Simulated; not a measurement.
Theory: DFT PBE, scalar-relativistic, plane waves, PAW. Cutoff 420 eV, Γ-centred meshes of about 0.25 Å⁻¹ or finer for metals and 0.3 Å⁻¹ for insulators (2π included), Gaussian smearing. Collinear spin where magnetic atoms keep a moment.

Relaxed structures of LaNbF3, with energies over the first row. Coordination counts F atoms around La and Nb (those within 1.25 times the shortest such distance or 1.15 times the sum of covalent radii; a plus sign parts nearer from farther groups; the shortest distance is added where it is long for a bond).

```json
{"#": "1", "form": "P4/nmm", "sites": "La 2c; Nb 2c; F 4f, 2b", "V (Å³/atom)": "24.7", "coordination": "La 4+4, Nb 4+4+8 from 5.3 Å", "ΔE (meV/atom)": "0", "moments": "no moments"}
{"#": "2", "form": "P6_322", "sites": "La 2d; Nb 2b; F 6g", "V (Å³/atom)": "16.9", "coordination": "La 6, Nb 6", "ΔE (meV/atom)": "431", "moments": "ferromagnetic moments up to 0.4 μB"}
```

A further structure, relaxed alike (no moments):

```
CELL_PARAMETERS angstrom
2.00591 -5.52042 0.00000
2.00591 5.52042 0.00000
0.00000 0.00000 6.82659
ATOMIC_POSITIONS crystal
La 0.20727 0.79273 0.25000
La 0.79273 0.20727 0.75000
Nb 0.00000 0.00000 0.50000
Nb 0.00000 0.00000 0.00000
F 0.85759 0.14241 0.25000
F 0.14241 0.85759 0.75000
F 0.37740 0.62260 0.52265
F 0.37740 0.62260 0.97735
F 0.62260 0.37740 0.02265
F 0.62260 0.37740 0.47735
```

Question: Place it among the others.

Answer: It is the highest, 465 meV/atom above row 1, with space group Cmcm (No. 63) and 15.1 Å³/atom. Counting F atoms around La and Nb, this cell has La 8, Nb 6 and row 1 has La 4+4, Nb 4+4+8 from 5.3 Å. La is surrounded by 8 F at 2.60–2.70 Å and 2 Nb at 2.85 Å; Nb has 6 F at 2.32–2.42 Å and 2 La at 2.85 Å; F on a site of symmetry m2m has 2 Nb at 2.32 Å, 2 La at 2.60 Å, 4 F at 2.75 Å and 2 F at 3.02 Å; F on a site of symmetry m is surrounded by 2 Nb at 2.42 Å, 3 La at 2.64–2.70 Å, 3 F at 2.72–2.75 Å and 2 F at 3.02–3.10 Å.

No dispersion correction is applied, so the spacing and binding between layers, chains or molecules are poorly described (P4/nmm), and this can change margins and order among such cells. A magnetic state wasn't ruled out in cells without spin, among them P4/nmm. The magnetic state reached may not be the lowest. Row 1 has imaginary phonons (to 101i cm⁻¹), so it is a saddle point at this level. A kick in its own cell came back all the same. Other cells relaxed within their symmetry can be saddle points. Some types were kept out of the candidates beforehand, so the set may lack a known form.

Wall-clock times, where recorded: PBE cell relaxation (3 runs, 10 atoms), 35 s to 4.9 min each on one thread; PBE phonon run, 9.1 min on 3 threads. They ran on Intel Xeon Gold 6455B (Sapphire Rapids). Launch command of the longest: `dft run input.yaml --threads 3 --pin off --max-ram 7680MiB --backend cpu --events-out ev --progress --plain --runs-dir out`. Each time covers all that its run computed. The hosts were shared with other jobs. The program was a development build.
